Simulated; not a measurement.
Theory: DFT PBE, scalar-relativistic, plane waves, PAW. Settings: cutoff 420 eV, Γ-centred meshes spaced at most about 0.3 Å⁻¹, and about 0.25 Å⁻¹ or finer for metals (2π included), Gaussian smearing. No spin polarisation.

All energies are static (0 K, no zero-point motion).

Two relaxed structures of Sn₂GeO₂:

A.

```yaml
crystal:
  lattice:
    - [3.84297, 0.00000, 0.00000]
    - [0.00000, 3.84297, 0.00000]
    - [0.00000, 0.00000, 6.35718]
  atoms:
    - { symbol: Sn, position: [0.50000, 0.50000, 0.80257] }
    - { symbol: Sn, position: [0.00000, 0.00000, 0.42116] }
    - { symbol: Ge, position: [0.50000, 0.50000, 0.23028] }
    - { symbol: O, position: [0.50000, 0.00000, 0.65459] }
    - { symbol: O, position: [0.00000, 0.50000, 0.65459] }
```

B.

```yaml
crystal:
  lattice:
    - [3.11530, -3.82817, 0.00000]
    - [3.11530, 3.82817, 0.00000]
    - [-3.05509, 0.00000, 4.85857]
  atoms:
    - { symbol: Sn, position: [0.43425, 0.56575, 0.00000] }
    - { symbol: Sn, position: [0.98192, 0.01808, 0.00000] }
    - { symbol: Ge, position: [0.57188, 0.42812, 0.50000] }
    - { symbol: O, position: [0.40168, 0.99615, 0.27512] }
    - { symbol: O, position: [0.00385, 0.59832, 0.72488] }
```

Problem. Which would you expect to be lower, and how large is the difference?

Solution. A is lower, by 53 meV/atom. A has space group P4mm (No. 99), 18.8 Å³/atom and no gap on its mesh; B has space group C2 (No. 5), 23.2 Å³/atom and no gap. The shortest distance is 2.14 Å (Sn–O) in A and 1.90 Å (Ge–O) in B. The denser one is the lower, and pressure would at first widen the difference. In A, Sn on its first site has 4 O at 2.14 Å and 1 Ge at 2.72 Å; around Ge lie 1 Sn at 2.72 Å and 4 Sn at 2.98 Å; O is surrounded by 2 Sn at 2.14 Å, 2 Sn at 2.43 Å and 4 O at 2.72 Å; 1 more site not described. In B, Sn on its first site has 2 O at 2.26 Å; Ge has 2 O at 1.90 Å; around O lie 1 Ge at 1.90 Å and 2 Sn at 2.19–2.26 Å; 1 more site not described. Both come from invented guesses.

The zero gap of C2 may come from the functional, which often closes small gaps. Cells relaxed within their symmetry can be saddle points.
